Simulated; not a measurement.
**BeH2 (Pccn) at 2 levels of theory**

One geometry, relaxed with PBE; plane waves with PAW potentials, scalar-relativistic. No spin polarisation. Gaps are the least over mesh and band path; pressure is positive in compression.

```
Be H
1.0
     4.04571    0.00000    0.00000
     0.00000    6.97789    0.00000
     0.00000    0.00000    7.39117
Be H
8 16
Direct
  0.13972 0.56051 0.16658
  0.13972 0.93949 0.66658
  0.63972 0.06051 0.83342
  0.36028 0.93949 0.16658
  0.86028 0.06051 0.33342
  0.86028 0.43949 0.83342
  0.63972 0.43949 0.33342
  0.36028 0.56051 0.66658
  0.25000 0.75000 0.13151
  0.00000 0.50000 0.00000
  0.90514 0.57216 0.30989
  0.40514 0.42784 0.19011
  0.90514 0.92784 0.80989
  0.40514 0.07216 0.69011
  0.00000 0.00000 0.50000
  0.25000 0.75000 0.63151
  0.50000 0.00000 0.00000
  0.75000 0.25000 0.86849
  0.09486 0.07216 0.19011
  0.59486 0.92784 0.30989
  0.75000 0.25000 0.36849
  0.59486 0.57216 0.80989
  0.09486 0.42784 0.69011
  0.50000 0.50000 0.50000
```

```csv
level,cutoff (eV),k mesh,gap (eV),pressure (GPa)
PBE,420,6×4×4,5.62,0.0
```

Task: What comes out on the same cell with LDA?

Result:
| level | cutoff (eV) | k mesh | gap (eV) | pressure (GPa) |
| --- | --- | --- | --- | --- |
| LDA | 420 | 6×4×4 | 5.27 | -2.1 |

Another cell of BeH2 relaxed alike, in Cc, lies 41 meV/atom lower, so this cell isn't the stable form at this level.

The cell was found from a structure generator's guess, not taken from experiment.

Wall time of the runs, where recorded: PBE cell relaxation (2 runs, 18 to 24 atoms), 60 to 61 s each; PBE single point (24 atoms), 2.9 min; LDA single point (24 atoms), 3 min. They ran on one thread of Arm Neoverse V1 or Arm Neoverse V2. The times give a sense of scale, and aren't a controlled comparison. The hosts were shared with other jobs. The program was a development build.
